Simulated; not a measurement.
## MoSi2-type SrBr2

Level of theory: DFT, PBE, scalar-relativistic, no spin polarisation; plane waves to 420 eV with PAW datasets, 12×12×12 k-mesh, Gaussian smearing of 0.05 eV; PAW files: the program's generated set soft_2.

```yaml
crystal:
  lattice:
    - [-1.94000, 1.94000, 7.16871]
    - [1.94000, -1.94000, 7.16871]
    - [1.94000, 1.94000, -7.16871]
  atoms:
    - { symbol: Sr, position: [0.00000, 0.00000, 0.00000] }
    - { symbol: Br, position: [0.37968, 0.37968, 0.00000] }
    - { symbol: Br, position: [0.62032, 0.62032, 0.00000] }
```

This is a trial structure; measured cells of the compound in the Crystallography Open Database are in space groups Pnma, P4/n.

The run above is the reference. The same cell was run again with other input settings; several of them aren't fit for production, so the rows show the settings' effect and aren't properties of the material.

| keys changed | outcome | ΔE (meV/atom) | P (GPa) | gap on the mesh (eV) | cell moment (μB) | largest force component (eV/Å) | SCF iterations | rough core-seconds | new warnings |
| --- | --- | --- | --- | --- | --- | --- | --- | --- | --- |
| none (reference) | converged | 0.0 | 0.0 | 3.20 | – | 0.001 | – | – | – |
| basis.ecutrho_ratio: 4 → 8; hamiltonian.xc: "pbe" → "rpbe" | converged | – | 1.4 | 3.33 | – | 0.127 | 6 | 17 | – |
| scf.initial_density.chi_scale: 0.0; hamiltonian.pseudopotentials: {"kind": "nc"} | converged | – | 0.0 | 3.19 | – | 0.009 | 7 | 16 | cutoff below recommended |
| scf.occupations.width: 0.05 → 0.025; kpoints.mp_grid.shift: [0.5, 0.5, 0.5] | converged | 0.0 | 0.0 | 3.20 | – | 0.001 | 6 | 17 | – |
| scf.mixing.algorithm: "broyden"; scf.mixing.beta: 0.3; scf.mixing.ndim: 16 | converged | 0.0 | 0.0 | 3.20 | – | 0.001 | 6 | 29 | – |

These changes also left energy (to 0.1 meV/atom), pressure, gap, moment and forces as in the reference: scf.lower_state_search: "light"; kpoints.mp_grid.grid: [12, 12, 12] → [8, 8, 8]; kpoints.mp_grid.shift: [0.5, 0.5, 0.5].

ΔE is the energy with the smearing extrapolated to zero. It is left out where the change alters the Hamiltonian or the spin treatment. The varied runs start from atomic densities (corrected by the program's trained start where that serves), with the default search for lower states unless a row changes it.

Question: What happens with these changes: kpoints.mp_grid.grid: [12, 12, 12] → [4, 4, 4]; scf.mixing.algorithm: "anderson"; scf.mixing.beta: 0.7; basis.ecutwfc: 420 → "44.1 Ry"?

Answer: outcome converged, ΔE (meV/atom) 2.7, P (GPa) 0.0, gap on the mesh (eV) 3.20, largest force component (eV/Å) 0.001, SCF iterations 5, rough core-seconds 2.1.

Question: What happens with these changes: scf.n_extra_bands: 4; hamiltonian.pseudopotentials: {"kind": "nc"}?

Answer: outcome converged, P (GPa) 0.0, gap on the mesh (eV) 3.19, largest force component (eV/Å) 0.009, SCF iterations 8, rough core-seconds 30, new warnings cutoff below recommended.

Other pseudopotential files need their own cutoff; where it is too low, pressure and moments show the cutoff and not the files.

2 further runs (cut off, refused for memory, with changed atoms or starts, or in doubt) are left out.

Of the reference: Kohn–Sham gaps of semilocal functionals lie under measured ones, often by a third or more. The structure is built of weakly bound layers, and this functional has no dispersion term, so their spacing and all that hangs on it (volume, the soft elastic constants, low modes, dielectric constants) are poorly given.

Hardware used for the timed runs behind this: 2 threads of Arm Neoverse V1. The hosts were shared with other jobs. The program was a development build.
